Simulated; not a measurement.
Method: DFT PBE, scalar-relativistic, plane waves, PAW. All cells share a 420 eV cutoff and Γ-centred k meshes spaced about 0.3 Å⁻¹ or finer (0.25 for metals, 2π included). No spin polarisation.

This relaxed Tl₂Zn cell comes from a structure search over trial cells.

```yaml
crystal:
  lattice:
    - [3.44036, -0.21385, 0.31018]
    - [0.35596, 6.20688, -0.14532]
    - [1.22863, 2.41383, 7.58831]
  atoms:
    - { symbol: Zn, position: [0.81577, 0.14113, 0.53028] }
    - { symbol: Zn, position: [0.35123, 0.46995, 0.46977] }
    - { symbol: Tl, position: [0.72739, 0.65302, 0.71542] }
    - { symbol: Tl, position: [0.14008, 0.10236, 0.87192] }
    - { symbol: Tl, position: [0.43920, 0.95812, 0.28453] }
    - { symbol: Tl, position: [0.02633, 0.50876, 0.12808] }
```

Wave vectors count in units of this cell's reciprocal vectors.

Problem. Is this structure dynamically stable?

Solution. No. The phonons on a 2×1×1 q mesh of the computed 6-atom cell go imaginary, to 21i cm⁻¹ at q = (-0.50, 0.00, 0.00). (Phonon run: 10×6×4 k mesh, Gaussian smearing of 0.10 eV.) With atoms moved at random and symmetry off, it falls by 14 meV/atom into P-1 (No. 2). Conventional cell: a = 5.654 Å, b = 7.063 Å, c = 8.621 Å, α = 107.6°, β = 101.7°, γ = 91.5°. Around Zn on its first site lie 3 Zn at 2.64–2.71 Å and 7 Tl at 3.00–3.37 Å; around Zn on its second site lie 3 Zn at 2.61–2.71 Å and 6 Tl at 2.94–3.42 Å; Tl on its first site is surrounded by 5 Zn at 3.00–3.42 Å and 9 Tl at 3.53–3.86 Å; around Tl on its second site lie 3 Zn at 2.94–3.22 Å, 9 Tl at 3.34–3.89 Å and 1 Zn at 3.72 Å; 2 more sites not described.

```
CELL_PARAMETERS angstrom
5.65373 0.00000 0.00000
-0.18495 7.06029 0.00000
-1.74910 -2.64899 8.01548
ATOMIC_POSITIONS crystal
Zn 0.91664 0.16226 0.47280
Zn 0.77411 0.50263 0.42857
Zn 0.08336 0.83774 0.52720
Zn 0.22589 0.49737 0.57143
Tl 0.36835 0.09523 0.33852
Tl 0.29637 0.54173 0.23504
Tl 0.77867 0.75979 0.16651
Tl 0.79245 0.20589 0.08674
Tl 0.63165 0.90477 0.66148
Tl 0.70363 0.45827 0.76496
Tl 0.20755 0.79410 0.91326
Tl 0.22133 0.24021 0.83349
``` The phonon run warned that its eigensolver hadn't fully converged.

These runs have no spin–orbit coupling, which can matter for Tl. Phonons of metals hang on the k mesh and the smearing.

Wall-clock times, where recorded: PBE cell relaxation (2 runs, 6 to 12 atoms), 6.3 to 13 min each on 1 to 4 threads; PBE phonon run, 12 min on 3 threads. They ran on Intel Xeon 6975P-C (Granite Rapids). Launch command of the longest: `dft run input.yaml --threads 1 --pin off --max-ram 2560MiB --backend cpu --events-out ev --progress --plain --runs-dir out`. Each time covers all that its run computed. The hosts were shared, and the program was a development build.
